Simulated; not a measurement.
# Formation energy of CsCl-type LuTe

The computed numbers are results of PBE, scalar-relativistic (no spin polarisation) in a plane-wave PAW code at 420 eV, Γ-centred 10×10×10 mesh, 0.05 eV Gaussian smearing; PAW files: the program's generated set soft_2.

The start was a prototype's sites filled with these elements. The Crystallography Open Database lists the compound in space group Fm-3m (rock salt), so this is a trial structure.

Symmetry: Pm-3m, No. 221, cubic system. Conventional cell: a = 3.731 Å, b = 3.731 Å, c = 3.731 Å, α = 90.00°, β = 90.00°, γ = 90.00°. Lu (site symmetry m-3m) has 8 Te at 3.23 Å as nearest neighbours. Te (site symmetry m-3m) is surrounded by 8 Lu at 3.23 Å. (Shells end 15 % past the nearest neighbour.)

The elements were computed in their standard states with the same datasets, cutoff and functional. Total energies depend on the potentials used, so only differences within one code and one set of settings carry meaning.

Energy of the relaxed cell (2 atoms, smearing extrapolated to zero): -21714.274 eV. Elements, in eV/atom: Lu -14732.426, Te -6979.958.

Problem. What is the formation energy?

Solution. [-21714.274 − (1 × -14732.426 + 1 × -6979.958)] / 2 = -0.94 eV/atom, or -91 kJ per mole of atoms.

The value is for 0 K, without zero-point energy. A negative value shows stability against the elements alone, not against other compounds or structures.

With 41 valence electrons in the calculation's cell and no magnetic order, the bands, two electrons each, can't all be full or empty: band theory demands a metal. (Only strong correlation, outside this picture, could make a Mott insulator of it.) A formal count (Lu³⁺, Te²⁻) leaves 1 electron a formula unit beyond the anions' closed shells. It goes into the bands above the anion p states, which fits the metal found.

No spin–orbit coupling, a notable omission for heavy elements. Spin polarisation wasn't tried.

Time and hardware: the PBE single point behind this (2 atoms in its input) took 12 s of wall time on 2 threads of Arm Neoverse V2, with a peak memory of 0.4 GiB. Command: `dft run input.yaml --threads 2 --pin off --max-ram 2662MiB --backend cpu --events-out ev --progress --plain --runs-dir out`. The host was shared with other jobs. The program was a development build.
